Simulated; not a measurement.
These are results of an electronic-structure code, DFT PBE, scalar-relativistic, plane waves, PAW, not measurements. Each cell gets a short relaxation within its symmetry: 420 eV, a coarse mesh through Γ, smearing of 0.2 eV, at most 16 steps to 0.08 eV/Å and 0.8 GPa. No spin polarisation. Energies are free energies per atom, good to about 0.1 eV/atom between metallic cells, end volumes are rough, and groups of ends are read at 0.1 Å.

Two trial cells of BaYb2NbRh3, not yet relaxed:

A.

```
CELL_PARAMETERS angstrom
2.84847 1.64456 4.63170
-2.84847 1.64456 4.63170
0.00000 -3.28913 4.63170
ATOMIC_POSITIONS crystal
Ba 0.50000 0.50000 0.50000
Yb 0.78173 0.78173 0.78173
Yb 0.21827 0.21827 0.21827
Nb 0.00000 0.00000 0.00000
Rh 0.50000 0.50000 0.00000
Rh 0.00000 0.50000 0.50000
Rh 0.50000 0.00000 0.50000
```

B.

```
CELL_PARAMETERS angstrom
2.71215 1.56586 4.65161
-2.71215 1.56586 4.65161
0.00000 -3.13172 4.65161
ATOMIC_POSITIONS crystal
Ba 0.00000 0.00000 0.00000
Yb 0.22144 0.22144 0.22144
Yb 0.77856 0.77856 0.77856
Nb 0.50000 0.50000 0.50000
Rh 0.00000 0.50000 0.50000
Rh 0.50000 0.50000 0.00000
Rh 0.50000 0.00000 0.50000
```

Question: Which is lower as given, and which after relaxing?

Answer: As given, A is lower by 0.62 eV/atom. Relaxed, A is lower by 0.15 eV/atom, so the order holds. A goes from R-3m at 18.6 Å³/atom to R-3m at 22.1 Å³/atom and gains 0.73 eV/atom. B goes from R-3m at 16.9 Å³/atom to R-3m at 21.7 Å³/atom and gains 1.20 eV/atom. The closest pair in A goes from Yb–Rh at 2.29 Å to Yb–Rh at 2.71 Å. The closest pair in B goes from Yb–Rh at 2.21 Å to Yb–Rh at 2.68 Å. At the end: counting all near atoms (those within 1.25 times the shortest distance at each site; a plus sign parts nearer from farther groups), A has Ba 12, Yb 3+4, Nb 6+2, Rh 8+2 and B has Ba 8, Yb 4, Nb 6+6, Rh 2+8.

The 4f shell of Yb is treated without a Hubbard U.

Time and hardware: of two of the runs behind this (PBE cell relaxation; inputs of 7 atoms), the shorter took 58 s of wall time and the longer 90 s, on one thread of Arm Neoverse V2. Launch command: `dft run input.yaml --threads 1 --pin off --max-ram 2560MiB --backend cpu --events-out ev --progress --plain --runs-dir out`. The hosts were shared, so the times are rough. The program was a development build.
